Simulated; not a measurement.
The calculation used DFT PBE, scalar-relativistic, plane waves, PAW. All cells share a 420 eV cutoff and Γ-centred k meshes spaced at most about 0.3 Å⁻¹ (2π included). No spin polarisation.

Temperature and zero-point effects are left out.

Question: Which of these relaxed structures of ScAl₅N₆ is the lowest in energy?
A.

```cif
data_structure
_symmetry_space_group_name_H-M 'Pmmm'
_symmetry_Int_Tables_number 47
_cell_length_a 2.9253
_cell_length_b 4.2011
_cell_length_c 8.7931
_cell_angle_alpha 90.000
_cell_angle_beta 90.000
_cell_angle_gamma 90.000
_cell_volume 108.06
loop_
_atom_site_label
_atom_site_type_symbol
_atom_site_symmetry_multiplicity
_atom_site_Wyckoff_symbol
_atom_site_fract_x
_atom_site_fract_y
_atom_site_fract_z
_atom_site_occupancy
Sc1 Sc 1 h 0.50000 0.50000 0.50000 1
Al1 Al 1 a 0.00000 0.00000 0.00000 1
Al2 Al 2 q 0.00000 0.00000 0.32649 1
Al3 Al 2 t 0.50000 0.50000 0.83807 1
N1 N 2 r 0.00000 0.50000 0.31784 1
N2 N 2 s 0.50000 0.00000 0.83596 1
N3 N 1 e 0.00000 0.50000 0.00000 1
N4 N 1 d 0.50000 0.00000 0.50000 1
```

B.

```cif
data_structure
_symmetry_space_group_name_H-M 'Cmmm'
_symmetry_Int_Tables_number 65
_cell_length_a 4.1964
_cell_length_b 12.3454
_cell_length_c 4.1918
_cell_angle_alpha 90.000
_cell_angle_beta 90.000
_cell_angle_gamma 90.000
_cell_volume 217.16
loop_
_atom_site_label
_atom_site_type_symbol
_atom_site_symmetry_multiplicity
_atom_site_Wyckoff_symbol
_atom_site_fract_x
_atom_site_fract_y
_atom_site_fract_z
_atom_site_occupancy
Sc1 Sc 2 a 0.00000 0.00000 0.00000 1
Al1 Al 4 i 0.00000 0.33275 0.00000 1
Al2 Al 4 j 0.50000 0.33082 0.50000 1
Al3 Al 2 c 0.50000 0.00000 0.50000 1
N1 N 4 j 0.50000 0.16563 0.50000 1
N2 N 4 i 0.00000 0.17438 0.00000 1
N3 N 2 d 0.00000 0.00000 0.50000 1
N4 N 2 b 0.50000 0.00000 0.00000 1
```

C.

```cif
data_structure
_symmetry_space_group_name_H-M 'P-3m1'
_symmetry_Int_Tables_number 164
_cell_length_a 2.9371
_cell_length_b 2.9371
_cell_length_c 14.3781
_cell_angle_alpha 90.000
_cell_angle_beta 90.000
_cell_angle_gamma 120.000
_cell_volume 107.42
loop_
_atom_site_label
_atom_site_type_symbol
_atom_site_symmetry_multiplicity
_atom_site_Wyckoff_symbol
_atom_site_fract_x
_atom_site_fract_y
_atom_site_fract_z
_atom_site_occupancy
Sc1 Sc 1 a 0.00000 0.00000 0.00000 1
Al1 Al 2 d 0.33333 0.66667 0.82626 1
Al2 Al 2 d 0.66667 0.33333 0.66299 1
Al3 Al 1 b 0.00000 0.00000 0.50000 1
N1 N 2 d 0.66667 0.33333 0.90555 1
N2 N 2 c 0.00000 0.00000 0.74439 1
N3 N 2 d 0.33333 0.66667 0.58148 1
```

Answer: C. The next of these, A, lies 19 meV/atom higher. Forms: C P-3m1; A Pmmm; B Cmmm. Counting N atoms around Al and Sc (those within 1.25 times the shortest such distance or 1.15 times the sum of covalent radii, 1.27 where that leaves under three): C has Sc 6, Al 6; A has Sc 6, Al 6; B has Sc 6, Al 6. All come from invented guesses.

Cells relaxed within their symmetry can be saddle points. Some types were kept out of the candidates beforehand, so the set may lack a known form.
